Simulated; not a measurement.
BBi (honeycomb monolayer) was relaxed with 5 functionals in a PAW code, cell and atoms free, the symmetry of the start kept (meshes: PBE 12×12×1, r2SCAN 12×12×1, PBEsol 12×12×1, LDA 12×12×1, HSE06 6×6×1). Computed, not measured; no magnetism was allowed, and whether the structure is a known phase isn't checked.

The PBE result:
```
CELL_PARAMETERS angstrom
3.87701 0.00000 0.00000
-1.93850 3.35759 0.00000
0.00000 0.00000 24.60000
ATOMIC_POSITIONS crystal
B 0.33333 0.66667 0.32340
Bi 0.66667 0.33333 0.34327
```
The sheet repeats along a and b alone.

The sheet's in-plane cell has a = 3.877 Å, b = 3.877 Å (γ = 120.0°), and its outermost atoms lie 0.49 Å apart along the normal. Around B lie 3 Bi at 2.29 Å; around Bi lie 3 B at 2.29 Å.

Task: What lattice does PBEsol give?

Result: a = 3.838 Å; the area differs by -2.0 % from PBE's. B is surrounded by 3 Bi at 2.26 Å; Bi is surrounded by 3 B at 2.26 Å.

Task: How does the cell change with r2SCAN?

Result: a = 3.855 Å; the area differs by -1.1 % from PBE's. B is surrounded by 3 Bi at 2.28 Å; Bi is surrounded by 3 B at 2.28 Å.

Task: Held at the r2SCAN cell, what mean stress do LDA and PBE find, and does its sign point to their own minimum?

Result: Yes. LDA -1.26 N/m, and its relaxed area is -2.4 % from r2SCAN's; PBE +0.53 N/m, and its relaxed area is +1.2 % from r2SCAN's. Compression counts positive, so a positive stress asks for a larger cell.

Cost: 7 timed runs behind this (inputs of 2 atoms) took 4.3 s to 2.3 min of wall time each (median 18 s), on 2 threads of AMD EPYC 7R13 (Zen 3), plus one NVIDIA H100 GPU for 5 of the runs. Among them: LDA single point, 4.3 s on 2 threads; HSE06 relaxation, 2.3 min on one NVIDIA H100 GPU, with 2 threads. The times give a sense of scale, and aren't a controlled comparison. The hosts were shared with other jobs. The program was a development build.
